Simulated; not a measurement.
**Ta$_{2}$H with and without relativity**

```yaml
crystal:
  lattice:
    - [1.71172, -2.38763, 0.00000]
    - [1.71172, 2.38763, 0.00000]
    - [0.00000, 0.00000, 4.79539]
  atoms:
    - { symbol: Ta, position: [0.00000, 0.50000, 0.26437] }
    - { symbol: Ta, position: [0.50000, 0.00000, 0.73563] }
    - { symbol: H, position: [0.00000, 0.00000, 0.00000] }
```

The cell comes from a relaxation on PAW files under the same functional, begun from a database entry that needn't be the ground state.

All-electron LAPW under PBE, with a Γ-centred 13×13×8 k mesh, Fermi–Dirac smearing of 0.05 eV, no spin polarisation. The basis error target is 0.5 meV/atom. The same cell is solved at each level of relativity (Schrödinger's equation, the scalar-relativistic one, Dirac's), and each level may then relax the cell.

The elements are taken as H H2 gas, Ta bcc, each relaxed on PAW files under the same functional and computed by the same method as the compound; zero-point and thermal terms are left out. Formation energies keep the scalar-relativistic cells of compound and elements, so at the other levels neither side is at rest.

```tsv
level	P at the cell (GPa)	gap (eV)	ΔE(formation) at the fixed cells (eV/atom)	relaxed V (Å³/atom)
scalar-relativistic	0.02	0.00	-0.155	13.07
non-relativistic	?	0.00	-0.153	13.75
with spin–orbit coupling	-0.07	0.00	-0.161	–
```

(1) Fill in "P at the cell (GPa)" for the row "non-relativistic".

(2) Does scalar relativity shrink or swell this crystal?

(3) How do the Löwdin populations move when relativity is switched off?

Results:

(1) 10.16.

(2) It shrinks it by 5.0 % in volume against the non-relativistic cell.

(3) Ta 6s 0.77 → 0.69, Ta 5d 4.11 → 4.25 electrons an atom. The projections hold only the shells that the free atoms fill, so charge of other character is partly counted to these shells and partly left out.

Timing: 5 timed runs behind this (inputs of 3 atoms) needed 2.7 to 15 min of wall time each (median 3.3 min), on one thread of Intel Xeon 6975P-C (Granite Rapids). Launch command: `dft run input.yaml --threads 1 --pin off --max-ram 3072MiB --backend cpu --events-out ev --progress --plain --runs-dir out`. The hosts were shared with other jobs. The program was a development build.
